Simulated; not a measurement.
These are results of an electronic-structure code, DFT PBE, scalar-relativistic, plane waves, PAW, and for the lanthanide a 4f-in-core norm-conserving potential, not measurements. Settings: cutoff 690 eV, Γ-centred meshes spaced at most about 0.3 Å⁻¹, and about 0.25 Å⁻¹ or finer for metals (2π included), Gaussian smearing. No spin polarisation in the final relaxations.

These are static total energies at zero pressure.

Compare these two cells of TmB4, each relaxed at this level.

1.

```xyz
5
Lattice="2.4366 1.4068 2.3173 -2.4366 1.4068 2.3173 0.0000 -2.8136 2.3173" Properties=species:S:1:pos:R:3 pbc="T T T"
Tm    0.0000    0.0000    0.3184
B     0.0000    0.0000    2.8897
B    -0.8495    0.4905    4.7268
B     0.0000   -0.9809    4.7268
B     0.8495    0.4905    4.7268
```

2.

```xyz
5
Lattice="1.6102 -2.7512 0.0000 1.6102 2.7512 0.0000 -0.6933 0.0000 5.3473" Properties=species:S:1:pos:R:3 pbc="T T T"
Tm    0.0000    0.0000    0.0000
B     0.8256   -0.9359    3.4547
B     0.8256    0.9359    3.4547
B     1.7015    0.9359    1.8926
B     1.7015   -0.9359    1.8926
```

Question: Which would you expect to be lower, and how large is the difference?

Answer: Cell 2 is lower, by 230 meV/atom. Cell 1 has space group R3m (No. 160), 9.5 Å³/atom and no gap on its mesh; cell 2 has space group C2/m (No. 12), 9.5 Å³/atom and no gap. Counting B atoms around Tm (those within 1.25 times the shortest such distance or 1.15 times the sum of covalent radii, 1.27 where that leaves under three), cell 1 has Tm 16 and cell 2 has Tm 12. Cell 1 and cell 2 both hold B–B nets. In cell 1, around Tm lie 7 B at 2.48–2.57 Å and 9 B at 2.73–2.82 Å; B on a site of symmetry 3m has 3 B at 1.89 Å, 3 B at 2.08 Å, 1 Tm at 2.57 Å and 3 Tm at 2.82 Å; around B on a site of symmetry m lie 2 B at 1.70 Å, 1 B at 1.89 Å, 1 B at 2.08 Å, 2 Tm at 2.48 Å and 2 Tm at 2.73–2.78 Å. In cell 2, Tm has 12 B at 2.60–2.71 Å; around B lie 5 B at 1.79–1.94 Å, 1 B at 2.59 Å and 3 Tm at 2.60–2.71 Å. Both come from invented guesses.

The lanthanide is trivalent by construction, without f bands, f moments or other valences.

Cost: of two of the runs behind this (PBE cell relaxation; inputs of 5 atoms), the shorter took 2.5 min of wall time and the longer 4.1 min, on one thread of Arm Neoverse V1. Launch command: `dft run input.yaml --threads 1 --pin off --max-ram 2560MiB --backend cpu --events-out ev --progress --plain --runs-dir out`. The hosts were shared, and the program was a development build.
